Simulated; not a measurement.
# Energy ranking of AlIn2As2P structures

Method: DFT PBE, scalar-relativistic, plane waves, PAW. Settings: cutoff 420 eV, Γ-centred meshes spaced at most about 0.3 Å⁻¹, and about 0.25 Å⁻¹ or finer for metals (2π included), Gaussian smearing. No spin polarisation.

Energies over the elements count from the elements' standard structures at the same level, with no fitted energy shifts. The references include black phosphorus.

These are static total energies at zero pressure. Only the structures computed here compete, so a lower one can exist. For metals, differences of a few meV/atom aren't resolved. The reference forms of As and P are held partly by dispersion forces, which this level lacks.

Invented guesses were relaxed alike, and ends that match in structure were merged. ΔE counts from the first row. Coordination counts As or P atoms around Al and In (for each partner element, those within 1.25 times its shortest distance or 1.15 times the sum of covalent radii, where it is the nearest in units of that sum or under 1.3; the shortest distance is added where it is long for a bond; a slash parts the counts of unlike sites). The ends were matched against large subsets of the Crystallography Open Database and the Materials Project, so a missing match doesn't prove that a structure is unreported.

| # | reached from | type and space group | atoms | Å³/atom | coordination | ΔE (meV/atom) | gap on mesh (eV) | in databases |
| --- | --- | --- | --- | --- | --- | --- | --- | --- |
| 1 | LiYbCu2P2 type (P-3m1), changed on relaxing | P6/mmm (No. 191) | 6 | 21.0 | Al 8 from 2.8 Å, In 5 | 0 | 0.00 | no match |
| 2 | CeCr2Si2C type (P4/mmm) | P4/mmm (No. 123) | 6 | 24.8 | Al 2, In 6 | 141 | 0.00 | no match |
| 3 | PrSi2Mo2C type (P4/mmm) | P4/mmm (No. 123) | 6 | 24.6 | Al 2 from 2.9 Å, In 4 | 199 | 0.00 | no match |
| 4 | random cell | P4mm (No. 99) | 6 | 31.6 | Al 1, In 4/4 from 3.6 Å | 353 | 0.00 | no match |
| 5 | random cell | P6/mmm (No. 191) | 6 | 37.6 | Al 2, In 6 from 3.9 Å | 481 | 0.00 | no match |
| 6 | random cell | P4/mmm (No. 123) | 6 | 30.7 | Al 4, In 4 from 3.7 Å | 640 | 0.00 | no match |
| 7 | random cell | I4/mmm (No. 139) | 6 | 26.8 | Al 8 from 3.8 Å, In 4 | 641 | 0.00 | no match |

The lowest: Space group P6/mmm (No. 191), hexagonal, a = 5.126 Å, c = 5.539 Å. Al has 2 P at 2.77 Å and 6 As at 2.96 Å; In has 2 As at 2.77 Å, 3 In at 2.96 Å and 3 P at 2.96 Å; P is surrounded by 2 Al at 2.77 Å and 6 In at 2.96 Å; around As lie 2 In at 2.77 Å, 3 As at 2.96 Å and 3 Al at 2.96 Å. Its energy over the elements is +0.11 eV/atom. It can't be a ground state, since the elements alone are lower. An observed structure of this formula, if there is one, may be missing.

```cif
data_structure
_symmetry_space_group_name_H-M 'P6/mmm'
_symmetry_Int_Tables_number 191
_cell_length_a 5.1257
_cell_length_b 5.1257
_cell_length_c 5.5394
_cell_angle_alpha 90.000
_cell_angle_beta 90.000
_cell_angle_gamma 120.000
_cell_volume 126.04
loop_
_atom_site_label
_atom_site_type_symbol
_atom_site_symmetry_multiplicity
_atom_site_Wyckoff_symbol
_atom_site_fract_x
_atom_site_fract_y
_atom_site_fract_z
_atom_site_occupancy
Al1 Al 1 b 0.00000 0.00000 0.50000 1
In1 In 2 c 0.66667 0.33333 0.00000 1
P1 P 1 a 0.00000 0.00000 0.00000 1
As1 As 2 d 0.66667 0.33333 0.50000 1
```

The second: Space group P4/mmm (No. 123), tetragonal, a = 5.293 Å, c = 5.301 Å. Al has 2 P at 2.65 Å; In is surrounded by 2 P at 2.65 Å and 4 As at 3.02 Å; P has 4 In at 2.65 Å and 2 Al at 2.65 Å; around As lie 1 As at 2.40 Å, 1 As at 2.90 Å and 4 In at 3.02 Å. Counting As or P atoms around Al and In, the first has Al 8 from 2.8 Å, In 5 and the second has Al 2, In 6. The second holds As–As pairs (shortest 2.40 Å); in the first the shortest As–As distance is 2.96 Å. Cells relaxed within their symmetry can be saddle points. Some types were kept out of the candidates beforehand, so the set may lack a known form.

With equal numbers of group 13 and group 15 atoms, this composition has the electron count for tetrahedral, zinc-blende-like bonding, as in AlP and InAs, which are semiconductors that lie below their elements. The positive energy of +0.11 eV/atom and the zero gaps therefore run against the known chemistry. The likely cause is the set of candidates and their retained symmetry, which appear to have missed the tetrahedral networks.

The lowest structure is instead a decorated simple hexagonal packing, akin to the metallic high-pressure forms of silicon. It is the densest of the set, but its In–In and As–As contacts replace some of the polar In–As and Al–P type bonds that normally stabilise such compounds. In the second structure, the As–As distance of 2.40 Å indicates a covalent bond, which likewise uses arsenic valence for homopolar bonding. Density alone doesn't set the order, as row 5 has the largest volume yet lies below rows 6 and 7. The ranking gives no measure of whether a tetrahedral alloy would order or separate into binary compounds.
